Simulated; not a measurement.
## Si started at a second open point in 4H-SiC, 97 atoms, charge 0

All numbers come from an electronic-structure code (PAW, plane waves, no spin–orbit coupling) at the single k point (¼, ¼, ¼) without its symmetry partners. The atoms were relaxed with PBEsol in a fixed cell; other functionals are single points on those atoms unless said otherwise. The valence top and gap of the host come from its small cell on a dense mesh, with the band extrema sought between the mesh points, lined up by the mean potential, PBEsol gap 2.12 eV, r²SCAN gap 2.60 eV.

Cell: a = 9.234 Å, b = 10.663 Å, c = 10.076 Å, α = 90.00°, β = 90.00°, γ = 90.00°.

Nearest atoms after relaxation, from the placed atom (for vacancies from the middle of the vacant sites): C at 1.84 Å, C at 1.87 Å, C at 1.88 Å, Si at 2.30 Å, Si at 2.33 Å, Si at 2.33 Å, Si at 2.33 Å, Si at 2.35 Å.

Chemical potentials μ are those of reference phases of the elements at zero temperature by the same functional (the usual solids, diamond for C, grey Sn, and the molecules H2, N2, O2, F2, Cl2, Br2 and S8).

| functional | E(defect) − E(host) − Σ nμ + q·E_VBM (eV) | monopole (eV) | alignment (eV) | formation energy at E_F = VBM (eV) | moment (μB) | wall time, shared host |
| --- | --- | --- | --- | --- | --- | --- |
| PBEsol | 9.32 | 0.00 | 0.00 | 9.32 | 0 (no spin) | 43 s on 8 threads of EPYC 9R45 (relaxation) |
| r²SCAN | 10.81 | 0.00 | 0.00 | 10.81 | 0 (no spin) | 22 s on 8 threads of EPYC 9R45 |

r²SCAN one-electron levels near the gap (the ten most localised at most), from the host's valence top:

```tsv
level (eV)	spin	filling	atoms sharing it	element of the atom with most weight
-0.20	both	2.00	64.7	spread
1.22	both	2.00	12.7	Si
2.79	both	2.00	50.0	spread
```

The runs had no spin polarisation though PBEsol leaves holes or close levels at the Fermi level; a state of higher spin may be lower.

All elements are taken at their own reference at once; growth conditions shift these energies, within the limits that competing phases set.

One k point and a cell of this size can leave errors of several tenths of an eV in such numbers.
